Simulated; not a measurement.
Band structure of RuN

```
Ru N
1.0
     3.12404    0.00000    0.00000
    -1.56202    2.70550    0.00000
     0.00000    0.00000    5.57071
Ru N
2 2
Cartesian
  0.0000 1.8037 0.0544
  1.5620 0.9018 2.8398
  0.0000 1.8037 2.0402
  1.5620 0.9018 4.8255
```

Atoms are numbered in the order listed.

The cell was built from the wurtzite type and relaxed in the same program, and has space group P6_3mc; it needn't be a known or the stable phase.

The calculation used an electronic-structure code, DFT, PBE, all-electron LAPW, scalar-relativistic.

Sampling and basis: a Γ-centred 13×13×7 k mesh, Fermi–Dirac smearing of 0.08 eV, basis error target 0.5 meV/atom, no spin polarisation.

Points in fractions of the reciprocal vectors of this cell: Γ (0, 0, 0), M (0.5, 0, 0), K (0.333, 0.333, 0), A (0, 0, 0.5), L (0.5, 0, 0.5), H (0.333, 0.333, 0.5). The path joins them by straight lines in the order Γ–M–K–Γ–A–L–H–A–L; legs that retrace an earlier one aren't tabulated. Energies are in eV from the Fermi level.

Task: List the levels at K between -5 and 5 eV.

Result: -2.85, -2.21 (×3), -0.29, 1.37 (×2), 1.86, 2.17 (×2).

Task: List the levels at H between -5 and 5 eV.

Result: -4.71 (×2), -2.54 (×2), -0.94 (×2), 0.17 (×2), 0.91 (×2), 2.43 (×2).

Task: List the levels at Γ between -5 and 5 eV.

Result: -2.12 (×2), -1.06 (×2), -1.02, 1.24, 2.33 (×2), 4.26, 4.50 (×2).

Task: What is the band gap?

Result: none: bands cross the Fermi level, a metal.

Cost: the run behind this (4 atoms in its input) took 6.2 min of wall time on one thread of Arm Neoverse N1, with a peak memory of 0.81 GiB. Launch command: `dft run input.yaml --threads 1 --pin off --max-ram 4096MiB --backend cpu --events-out ev --progress --plain --runs-dir out`. The host was shared, so the time is rough. The program was a development build.
